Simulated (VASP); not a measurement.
# Mn (Pm-3m) in VASP: further runs

The runs below take Mn through single point, relaxation of cell and atoms, with BLYP.

Program: VASP 6.6.1. These are calculated values, not measurements. Logs are shortened: lines on timing, memory, paths and dates and some standing lists are left out, and cuts for length are marked.

## Step 1: The structure

The structure is cubic, space group Pm-3m (No. 221). The conventional cell has a = 2.315 Å, b = 2.315 Å, c = 2.315 Å, α = 90.00°, β = 90.00°, γ = 90.00°. Mn (site symmetry m-3m) has 6 Mn at 2.31 Å as nearest neighbours.

The cell was built by a generator and needn't be a form met in nature.

## Step 2: Single point, BLYP

Input file INCAR:

```
PREC = Accurate ; ENCUT = 520
EDIFF = 1E-7 ; ISMEAR = -1
SIGMA = 0.1 ; LREAL = False
LASPH = True ; NELM = 60
ALGO = Normal ; ISIF = 2
LWAVE = False ; LCHARG = False
GGA = B5 ; ALDAX = 1.0
AGGAX = 1.0 ; AGGAC = 1.0
ALDAC = 0.0 ; NBANDS = 12
```

Input file KPOINTS:

```
regular mesh
0
Gamma
  13 13 13
```

Input file POSCAR:

```
Mn
1.0
    2.3148400082      0.0000000000      0.0000000000
    0.0000000000      2.3148400082      0.0000000000
    0.0000000000      0.0000000000      2.3148400082
Mn
1
Direct
    0.0000000000      0.0000000000      0.0000000000
```

Potentials or basis: VASP PAW PBE potentials, release 64 (Mn_pv).

Launch:

```
cat potpaw_PBE.64/Mn_pv/POTCAR > POTCAR
mpirun -np 1 vasp_std > vasp.out
```

OUTCAR:

```text
PREC = Accurate
   ENCUT = 520
   EDIFF = 1E-7
   ISMEAR = -1
   LREAL = False
   LASPH = True
   NELM = 60
   ISIF = 2
   GGA = B5

 ion  position               nearest neighbor table
   1  0.000  0.000  0.000-

  LATTYP: Found a simple cubic cell.
 ALAT       =     2.3148400082

  Lattice vectors:

 A1 = (   2.3148400082,   0.0000000000,   0.0000000000)
 A2 = (   0.0000000000,   2.3148400082,   0.0000000000)
 A3 = (   0.0000000000,   0.0000000000,   2.3148400082)

Analysis of symmetry for initial positions (statically):
=====================================================================
 Subroutine PRICEL returns:
 Original cell was already a primitive cell.

 Routine SETGRP: Setting up the symmetry group for a
 simple cubic supercell.

 Subroutine GETGRP returns: Found 48 space group operations
 (whereof 48 operations were pure point group operations)
 out of a pool of 48 trial point group operations.

The static configuration has the point symmetry O_h .

Analysis of symmetry for dynamics (positions and initial velocities):
=====================================================================
 Subroutine PRICEL returns:
 Original cell was already a primitive cell.

 Routine SETGRP: Setting up the symmetry group for a
 simple cubic supercell.

 Subroutine GETGRP returns: Found 48 space group operations
 (whereof 48 operations were pure point group operations)
 out of a pool of 48 trial point group operations.

The dynamic configuration has the point symmetry O_h .

 Subroutine INISYM returns: Found 48 space group operations
 (whereof 48 operations are pure point group operations),
 and found     1 'primitive' translations

----------------------------------------------------------------------------------------

                                     Primitive cell

  volume of cell :      12.4040

  direct lattice vectors                    reciprocal lattice vectors
     2.314840008  0.000000000  0.000000000     0.431995298  0.000000000  0.000000000
     0.000000000  2.314840008  0.000000000     0.000000000  0.431995298  0.000000000
     0.000000000  0.000000000  2.314840008     0.000000000  0.000000000  0.431995298

  length of vectors
     2.314840008  2.314840008  2.314840008     0.431995298  0.431995298  0.431995298

  position of ions in fractional coordinates (direct lattice)
     0.000000000  0.000000000  0.000000000

  ion indices of the primitive-cell ions
   primitive index   ion index
                 1           1

----------------------------------------------------------------------------------------

 KPOINTS: regular mesh

Automatic generation of k-mesh.
 Grid dimensions read from file:
 generate k-points for:   13   13   13

 Generating k-lattice:

  Cartesian coordinates                     Fractional coordinates (reciprocal lattice)
     0.033230408  0.000000000  0.000000000     0.076923077  0.000000000  0.000000000
     0.000000000  0.033230408  0.000000000     0.000000000  0.076923077  0.000000000
     0.000000000  0.000000000  0.033230408     0.000000000  0.000000000  0.076923077

  Length of vectors
     0.033230408  0.033230408  0.033230408

  Shift w.r.t. Gamma in fractional coordinates (k-lattice)
     0.000000000  0.000000000  0.000000000

 Subroutine IBZKPT returns following result:
 ===========================================

 Found     84 irreducible k-points:

 Following reciprocal coordinates:
            Coordinates               Weight
  0.000000  0.000000  0.000000      1.000000
  0.076923  0.000000  0.000000      6.000000
  0.153846  0.000000  0.000000      6.000000
  0.230769  0.000000  0.000000      6.000000
  0.307692  0.000000  0.000000      6.000000
  0.384615  0.000000  0.000000      6.000000
[... 16 lines left out ...]
  0.307692  0.307692  0.000000     12.000000
  0.384615  0.307692  0.000000     24.000000
 [... further k-points ...]
   k-points           NKPTS =     84   k-points in BZ     NKDIM =     84   number of bands    NBANDS=     12
   number of dos      NEDOS =    301   number of ions     NIONS =      1
   total plane-waves  NPLWV =   5832
   dimension x,y,z NGX =    18 NGY =   18 NGZ =   18
   dimension x,y,z NGXF=    36 NGYF=   36 NGZF=   36
   ions per type =               1
   NGX,Y,Z   is equivalent  to a cutoff of  12.93, 12.93, 12.93 a.u.
   NGXF,Y,Z  is equivalent  to a cutoff of  25.85, 25.85, 25.85 a.u.
 SYSTEM =  unknown system
   PREC   = accura    normal or accurate (medium, high low for compatibility)
   ISTART =      0    job   : 0-new  1-cont  2-samecut
   ICHARG =      2    charge: 1-file 2-atom 10-const
   ISPIN  =      1    spin polarized calculation?
   LNONCOLLINEAR =      F non collinear calculations
   LSORBIT =      F    spin-orbit coupling
   LASPH  =      T    aspherical Exc in radial PAW
   ENCUT  =  520.0 eV  38.22 Ry    6.18 a.u.   4.30  4.30  4.30*2*pi/ulx,y,z
   NELM   =     60;   NELMIN=  2; NELMDL= -5     # of ELM steps
   EDIFF  = 0.1E-06   stopping-criterion for ELM
   LREAL  =      F    real-space projection
   EDIFFG = 0.1E-05   stopping-criterion for IOM
   NSW    =      0    number of steps for IOM
   IBRION =     -1    ionic relax: 0-MD 1-quasi-New 2-CG
   NFREE  =      0    steps in history (QN), initial steepest desc. (CG)
   ISIF   =      2    stress and relaxation
   ISYM   =      2    0-nonsym 1-usesym 2-fastsym
   POTIM  = 0.5000    time-step for ionic-motion
   TEBEG  =    0.0;   TEEND  =   0.0 temperature during run
   PSTRESS=    0.0 pullay stress
   NELECT =      13.0000    total number of electrons
   NUPDOWN=      -1.0000    fix difference up-down
   EMIN   =  10.00;   EMAX   =-10.00  energy-range for DOS
   EFERMI =   0.00;   METHOD = LEGACY
   ISMEAR =    -1;   SIGMA  =   0.10  broadening in eV -4-tet -1-fermi 0-gaus
   EFERMI_NEDOS =   21; number of points for ismear=-14 and -15
   IALGO  =     38    algorithm
   IMIX   =      4    mixing-type and parameters
     AMIX     =   0.40;   BMIX     =  1.00
     AMIX_MAG =   1.60;   BMIX_MAG =  1.00
  volume/ion in A,a.u.               =      12.40        83.71
  Fermi-wavevector in a.u.,A,eV,Ry     =   1.662908  3.142441 37.623701  2.765264
  Thomas-Fermi vector in A             =   2.749717
   LORBIT       =      0    0 simple, 1 ext, 2 COOP (PROOUT), +10 PAW based schemes
   GGA     = B5    functional components
   LHFCALC =     F    Hartree Fock is set to
   AEXX    =    0.0000 exact exchange contribution
   IVDW    =     0    specifies the selected vdW correction
   LEPSILON=     F    determine dielectric tensor
   LRPA    =     F    only Hartree local field effects (RPA)
 non-spin polarized calculation
  energy-cutoff  :      520.00
  volume of cell :       12.40
 maximum number of plane-waves:       343
 NGX is ok and might be reduce to    18
   NGX =  9   NGY =  9   NGZ =  9

 number of electron      12.9999985 magnetization

 Free energy of the ion-electron system (eV)
  ---------------------------------------------------
  ext. energy  EPLUGINS =         0.00000000
  ---------------------------------------------------
  free energy    TOTEN  =        -7.10120835 eV

  energy without entropy =       -7.03668093  energy(sigma->0) =       -7.06894464

 E-fermi :   9.3831     XC(G=0): -12.4473

 val. band max:        9.3813280216   @ k =   0.3846   0.3077   0.0000
 cond. band min:       9.3991226497   @ k =   0.3846   0.3846   0.0769
 fundamental gap:      0.0177946281
 Fermi energy:         9.3830604738

 k-point     1 :       0.0000    0.0000    0.0000
  band No.  band energies     occupation
      1     -38.1681      2.00000
      2     -38.1681      2.00000
      3     -38.1681      2.00000
      4       1.8032      2.00000
      5       5.8759      2.00000
      6       5.8759      2.00000
      7      10.9483      0.00000
      8      10.9483      0.00000
      9      10.9483      0.00000
     10      29.3542      0.00000
     11      29.3542      0.00000
     12      29.3542      0.00000

 k-point     2 :       0.0769    0.0000    0.0000
  band No.  band energies     occupation
      1     -38.2140      2.00000
      2     -38.1641      2.00000
      3     -38.1641      2.00000
      4       1.9906      2.00000
      5       5.9119      2.00000
      6       5.9984      2.00000
      7      10.8373      0.00000
      8      10.8373      0.00000
      9      10.9570      0.00000
     10      27.5788      0.00000
     11      29.6320      0.00000
     12      29.6320      0.00000

 k-point     3 :       0.1538    0.0000    0.0000
  band No.  band energies     occupation
      1     -38.3404      2.00000
      2     -38.1533      2.00000
      3     -38.1533      2.00000
      4       2.5282      2.00000
      5       6.0130      2.00000
      6       6.3524      2.00000
      7      10.5397      0.00002
      8      10.5397      0.00002
      9      10.9811      0.00000
     10      24.6248      0.00000
     11      30.4313      0.00000
     12      30.4313      0.00000

 k-point     4 :       0.2308    0.0000    0.0000
  band No.  band energies     occupation
      1     -38.5165      2.00000
      2     -38.1380      2.00000
      3     -38.1380      2.00000
      4       3.3427      2.00000
      5       6.1588      2.00000
      6       6.8938      2.00000
      7      10.1426      0.00100
      8      10.1426      0.00100
      9      11.0152      0.00000
     10      21.7298      0.00000
     11      31.6681      0.00000
     12      31.6681      0.00000

 k-point     5 :       0.3077    0.0000    0.0000
  band No.  band energies     occupation
      1     -38.7007      2.00000
      2     -38.1218      2.00000
      3     -38.1218      2.00000
      4       4.3090      2.00000
      5       6.3181      2.00000
      6       7.5438      2.00000
      7       9.7457      0.05184
      8       9.7457      0.05183
      9      11.0516      0.00000
     10      19.1577      0.00000
     11      32.5675      0.00000
     12      33.2444      0.00000
[... 228 lines left out ...]
      1     -38.8066      2.00000
      2     -38.4408      2.00000
      3     -38.0796      2.00000
      4       5.8247      2.00000
      5       6.7468      2.00000
      6       8.2290      1.99998
      7       9.5773      0.25069
      8      10.3741      0.00010
      9      10.8355      0.00000
     10      17.8041      0.00000
     11      26.0023      0.00000
     12      31.9978      0.00000

 k-point    22 :       0.4615    0.2308    0.0000
  band No.  band energies     occupation
      1     -38.8890      2.00000
      2     -38.4313      2.00000
      3     -38.0721      2.00000
      4       6.1718      2.00000
      5       6.6653      2.00000
      6       8.2275      1.99998
      7       9.4166      0.83383
      8      10.4004      0.00008
      9      12.0425      0.00000
     10      16.0363      0.00000
     11      27.1433      0.00000
     12      30.4677      0.00000

 k-point    23 :       0.3077    0.3077    0.0000
  band No.  band energies     occupation
      1     -38.6459      2.00000
      2     -38.6263      2.00000
      3     -38.0771      2.00000
      4       5.5538      2.00000
      5       6.7409      2.00000
      6       8.9186      1.98095
      7       9.8854      0.01308
      8      10.0195      0.00344
      9      10.2887      0.00023
     10      19.7147      0.00000
     11      23.5306      0.00000
     12      31.7733      0.00000

 k-point    24 :       0.3846    0.3077    0.0000
  band No.  band energies     occupation
      1     -38.7822      2.00000
      2     -38.6170      2.00000
      3     -38.0641      2.00000
      4       5.6134      2.00000
      5       6.7887      2.00000
      6       9.3813      1.00866
      7       9.6554      0.12323
      8      10.0194      0.00344
      9      11.5149      0.00000
     10      17.9935      0.00000
     11      23.9642      0.00000
     12      29.6514      0.00000

 [... further k-points ...]

------------------------ aborting loop because EDIFF is reached ----------------------------------------

  FORCE on cell =-STRESS in cart. coord.  units (eV):
  Direction    XX          YY          ZZ          XY          YZ          ZX
  --------------------------------------------------------------------------------------
  -------------------------------------------------------------------------------------
  Total        0.0130043      0.0130043      0.0130043     -0.0000000     -0.0000000      0.0000000
  in kB        1.6797082      1.6797082      1.6797082     -0.0000000     -0.0000000      0.0000000
  external PRESSURE =       1.6797082 kB  Pullay stress =       0.0000000 kB

 VOLUME and BASIS-vectors are now :
 -----------------------------------------------------------------------------
  energy-cutoff  :      520.00
  volume of cell :       12.40
      direct lattice vectors                 reciprocal lattice vectors
     2.314840008  0.000000000  0.000000000     0.431995298  0.000000000  0.000000000
     0.000000000  2.314840008  0.000000000     0.000000000  0.431995298  0.000000000
     0.000000000  0.000000000  2.314840008     0.000000000  0.000000000  0.431995298

 POSITION                                       TOTAL-FORCE (eV/Angst)
 -----------------------------------------------------------------------------------
      0.00000      0.00000      0.00000         0.000000      0.000000      0.000000
 -----------------------------------------------------------------------------------
    total drift:                                0.000000      0.000000      0.000000

  FREE ENERGIE OF THE ION-ELECTRON SYSTEM (eV)
  ---------------------------------------------------
  free  energy   TOTEN  =        -7.1012083454 eV

  energy  without entropy=       -7.0366809326  energy(sigma->0) =       -7.06894464
```

Wall time 20 s (1 thread of Intel Xeon Platinum 8559C (Emerald Rapids), shared host); peak memory 0.12 GiB.

Results:

```yaml
Free_energy: -7.1012 eV
Pressure: 0.2 GPa
Band_gap_on_the_k_mesh: none (metal or under the smearing width)
```

Caveat: the PAW data sets were made with another functional, which shifts forces and pressure a little; the run has no spin polarisation. Spin polarisation is off, so any magnetic state and its effect on volume and gap are missing.

## Step 3: Relaxation of cell and atoms, BLYP

This run uses another cell than the first one, of 12.69 Å³/atom, 1.023 times its volume.

Input file INCAR:

```
  PREC = Accurate
  ENCUT = 600
  EDIFF = 1E-6
  ISMEAR = -1
  SIGMA = 0.1
  LREAL = False
  LASPH = True
  NELM = 80
  ALGO = Normal
  ISIF = 3
  LWAVE = False
  LCHARG = False
  GGA = B5
  ALDAX = 1.0
  AGGAX = 1.0
  AGGAC = 1.0
  ALDAC = 0.0
  IBRION = 2
  NSW = 80
  EDIFFG = -0.01
```

Input file KPOINTS:

```
Automatic mesh
0
Gamma
  13 13 13
```

Input file POSCAR:

```
Mn
1.0
    2.3324620846      0.0000000000      0.0000000000
    0.0000000000      2.3324620846      0.0000000000
    0.0000000000      0.0000000000      2.3324620846
Mn
1
Direct
    0.0000000000      0.0000000000      0.0000000000
```

Potentials or basis: VASP PAW PBE potentials, release 64 (Mn_pv).

Launch:

```
cat potpaw_PBE.64/Mn_pv/POTCAR > POTCAR
mpirun -np 1 vasp_std > vasp.out
```

Run time: 36 s. Hardware: 1 thread of Intel Xeon Platinum 8559C (Emerald Rapids), shared host; peak memory 0.13 GiB.

The run converged. Its results:

```yaml
Free_energy: -7.1021 eV
Relaxed_volume: 12.40 Å³/atom
Relaxed_cell: a = 2.315 Å, b = 2.315 Å, c = 2.315 Å, α = 90.00°, β = 90.00°, γ = 90.00°
Space_group_after_relaxing_to_0.05_Å: Pm-3m (No. 221)
Energy_gained_by_relaxing: 3.6 meV/atom
Ionic_steps: 3
Pressure_after_relaxing: -0.1 GPa
Band_gap_on_the_k_mesh: none (metal or under the smearing width)
```

The path:
| step | energy change (eV) | largest force (eV/Å) | pressure (GPa) | volume (Å³) |
| --- | --- | --- | --- | --- |
| 1 | 0.0000 | 0.0000 | -4.02 | 12.69 |
| 2 | 0.0007 | 0.0000 | 5.03 | 12.11 |
| 3 | -0.0036 | 0.0000 | -0.06 | 12.40 |

Final structure:
```
CELL_PARAMETERS angstrom
2.31487 0.00000 0.00000
0.00000 2.31487 0.00000
0.00000 0.00000 2.31487
ATOMIC_POSITIONS crystal
Mn 0.00000 0.00000 0.00000
```

Levels at points of the mesh, in eV from the Fermi level:
| k point | band 4 | band 5 | band 6 | band 7 | band 8 | band 9 |
| --- | --- | --- | --- | --- | --- | --- |
| (0.00, 0.00, 0.00) | -7.58 | -3.51 | -3.51 | 1.57 | 1.57 | 1.57 |

Caveat: the PAW data sets were made with another functional, which shifts forces and pressure a little; the run has no spin polarisation. Spin polarisation is off, so any magnetic state and its effect on volume and gap are missing.

## Step 4: Single point, BLYP

This run uses another cell than the first one, of 13.40 Å³/atom, 1.080 times its volume.

Input file INCAR:

```
SYSTEM = Mn
PREC = Accurate
ENCUT = 520
EDIFF = 1E-7
ISMEAR = -1
SIGMA = 0.1
LREAL = .False.
LASPH = .True.
NELM = 80
ALGO = Normal
ISIF = 2
LWAVE = .False.
LCHARG = .False.
GGA = B5
ALDAX = 1.0
AGGAX = 1.0
AGGAC = 1.0
ALDAC = 0.0
NBANDS = 12
```

Input file KPOINTS:

```
regular mesh
0
Gamma
  15 15 15
  0 0 0
```

Input file POSCAR:

```
Mn
1.0
    2.3749924407      0.0000000000      0.0000000000
    0.0000000000      2.3749924407      0.0000000000
    0.0000000000      0.0000000000      2.3749924407
Mn
1
Direct
    0.0000000000      0.0000000000      0.0000000000
```

Launch:

```
cat potpaw_PBE.64/Mn_pv/POTCAR > POTCAR
mpirun -np 1 vasp_std > vasp.out
```

It took 16 s on 1 thread of Intel Xeon Platinum 8559C (Emerald Rapids), shared host; peak memory 0.12 GiB.

It converged, with:

* Free energy: -7.0630 eV
* Pressure: -12.1 GPa
* Band gap on the k mesh: none (metal or under the smearing width)

Levels at points of the mesh, in eV from the Fermi level:
| k point | band 2 | band 3 | band 4 | band 5 | band 6 | band 7 | band 8 | band 9 | band 10 | band 11 |
| --- | --- | --- | --- | --- | --- | --- | --- | --- | --- | --- |
| (0.00, 0.00, 0.00) | -47.58 | -47.58 | -7.23 | -3.18 | -3.18 | 1.39 | 1.39 | 1.39 | 19.02 | 19.02 |

Caveat: the PAW data sets were made with another functional, which shifts forces and pressure a little; the run has no spin polarisation. Spin polarisation is off, so any magnetic state and its effect on volume and gap are missing.

## Step 5: Single point, BLYP

This run uses another cell than the first one, of 11.41 Å³/atom, 0.920 times its volume.

Input file INCAR:

```
AGGAC = 1.0
AGGAX = 1.0
ALDAC = 0.0
ALDAX = 1.0
ALGO = Normal
EDIFF = 1E-7
ENCUT = 520
GGA = B5
ISIF = 2
ISMEAR = -1
LASPH = T
LCHARG = F
LREAL = F
LWAVE = F
NBANDS = 12
NELM = 60
PREC = Accurate
SIGMA = 0.1
```

Input file KPOINTS:

```
k-points
0
Gamma
  15 15 15
```

Input file POSCAR:

```
Mn
1.0
    2.2513875265      0.0000000000      0.0000000000
    0.0000000000      2.2513875265      0.0000000000
    0.0000000000      0.0000000000      2.2513875265
Mn
1
Direct
    0.0000000000      0.0000000000      0.0000000000
```

Launch:

```
cat potpaw_PBE.64/Mn_pv/POTCAR > POTCAR
mpirun -np 1 vasp_std > vasp.out
```

Run time: 23 s. Hardware: 1 thread of Intel Xeon Platinum 8559C (Emerald Rapids), shared host; peak memory 0.12 GiB.

It converged, with:

| Item | Value |
| --- | --- |
| Free energy | -7.0461 eV |
| Pressure | 19.2 GPa |
| Band gap on the k mesh | none (metal or under the smearing width) |

Levels at points of the mesh, in eV from the Fermi level:
```tsv
k point	band 4	band 5	band 6	band 7	band 8	band 9
(0.00, 0.00, 0.00)	-7.98	-3.92	-3.92	1.75	1.75	1.75
```

Caveat: so large a pressure means that the cell lies far from this level's equilibrium, or that cutoff or potentials fall short; the potentials were made for another functional, which shifts forces and pressure; the run has no spin polarisation. Spin polarisation is off, so any magnetic state and its effect on volume and gap are missing.

## Step 6: The runs side by side

```csv
task,cell,k mesh,cutoff (eV),gap on the mesh (eV),pressure (GPa)
single point,"Pm-3m, 12.4 Å³/atom",13 × 13 × 13,520,none,0.2
relaxation of cell and atoms,relaxed,13 × 13 × 13,600,none,-0.1
single point,"Pm-3m, 13.4 Å³/atom",15 × 15 × 15,520,none,-12.1
single point,"Pm-3m, 11.41 Å³/atom",15 × 15 × 15,520,none,19.2
```

Alike in all rows: level BLYP; potentials or basis VASP PAW PBE potentials, release 64 (Mn_pv); no spin polarisation; smearing fermi-dirac 0.1 eV.

Every run on the cell as given and a fine mesh finds a metal.

Caveats: the run has no spin polarisation; the PAW data sets were made with another functional, which shifts forces and pressure a little (some runs); so large a pressure means that the cell lies far from this level's equilibrium, or that cutoff or potentials fall short (some runs); the potentials were made for another functional, which shifts forces and pressure (some runs).

Absolute energies hang on the potentials; compare differences alone.
